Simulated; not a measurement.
# LuSe (CsCl type): other levels of theory at one geometry

An exercise on one series of results from a longer session: the logs are not shown, and one member is left open.

Computed with an electronic-structure code (DFT at several levels, plane waves, PAW, unless a step's input says otherwise).

### Starting point

The structure is cubic, space group Pm-3m (No. 221). The conventional cell has a = 3.489 Å, b = 3.489 Å, c = 3.489 Å, α = 90.00°, β = 90.00°, γ = 90.00°. Lu (site symmetry m-3m) has 8 Se at 3.02 Å as nearest neighbours. Se (site symmetry m-3m) is surrounded by 8 Lu at 3.02 Å.

Structure file:

```cif
data_structure
_symmetry_space_group_name_H-M 'Pm-3m'
_symmetry_Int_Tables_number 221
_cell_length_a 3.4893
_cell_length_b 3.4893
_cell_length_c 3.4893
_cell_angle_alpha 90.000
_cell_angle_beta 90.000
_cell_angle_gamma 90.000
_cell_volume 42.48
loop_
_atom_site_label
_atom_site_type_symbol
_atom_site_symmetry_multiplicity
_atom_site_Wyckoff_symbol
_atom_site_fract_x
_atom_site_fract_y
_atom_site_fract_z
_atom_site_occupancy
Lu1 Lu 1 a 0.00000 0.00000 0.00000 1
Se1 Se 1 b 0.50000 0.50000 0.50000 1
```

An earlier run at PBE left this cell at 21.242 Å³/atom and -0.05 GPa (10×10×10 mesh), no gap.

Levels to run: PBE+SOC; r²SCAN; PBEsol; LDA. Hardware: 2 threads of Arm Neoverse V1, shared host.

Set-up of the first run:

File input.yaml:

```yaml
crystal:
  lattice:
    - [3.4893300141, 0.0, 0.0]
    - [0.0, 3.4893300141, 0.0]
    - [0.0, 0.0, 3.4893300141]
  atoms:
    - { symbol: Lu, position: [0.0, 0.0, 0.0] }
    - { symbol: Se, position: [0.5, 0.5, 0.5] }
basis:
  ecutwfc: 420
  ecutrho_ratio: 4
kpoints:
  mp_grid: { grid: [10, 10, 10] }
hamiltonian:
  xc: pbe
scf:
  occupations: { method: gaussian, width: 0.05 }
output:
  forces: true
  stress: true
  eigenvalues: true
  populations: true
  hubbard: { sites: [{ species: Lu, l: f }] }
  dos: { projected: true, de: 0.02 }
  write_density: true
  write_potential: true
  elf: true
  volumetric_format: npy
magnetization:
  noncollinear: true
  spin_orbit: true
```

Command:

```console
dft run input.yaml --threads 2 --pin off --max-ram 2662MiB --backend cpu --events-out ev --progress --plain --runs-dir out
```

Among the steps run: PBE+SOC; r²SCAN; PBEsol; LDA.

One of the session's tables, all rows but one given; the rest of the session is left out.

| level | pressure (GPa) |
| --- | --- |
| PBE | -0.1 |
| LDA | -7.0 |
| PBEsol | ? |
| PBE+SOC | -0.2 |
| r²SCAN | -1.5 |

**Question.** Estimate the row for PBEsol.

**Answer.** pressure (GPa): -4.2. In the column «pressure (GPa)» it lies between LDA (-7.0) and r²SCAN (-1.5).

The pressure runs from -7.0 GPa (LDA) to -0.1 GPa (PBE); a negative pressure means that level wants a smaller cell, a positive one a larger cell. Total energies of different levels have different zeros and can't be compared.

Wall time of the runs with 2 atoms in the input: PBEsol single point, 3 s; LDA single point, 3.5 s; r2SCAN single point, 8.5 s; PBE single point, 12 s; PBE single point with spin-orbit coupling, 28 s. They ran on 2 threads of Arm Neoverse V1. The times give a sense of scale, and aren't a controlled comparison. The machines were shared, so the times are rough. The program was a development build.
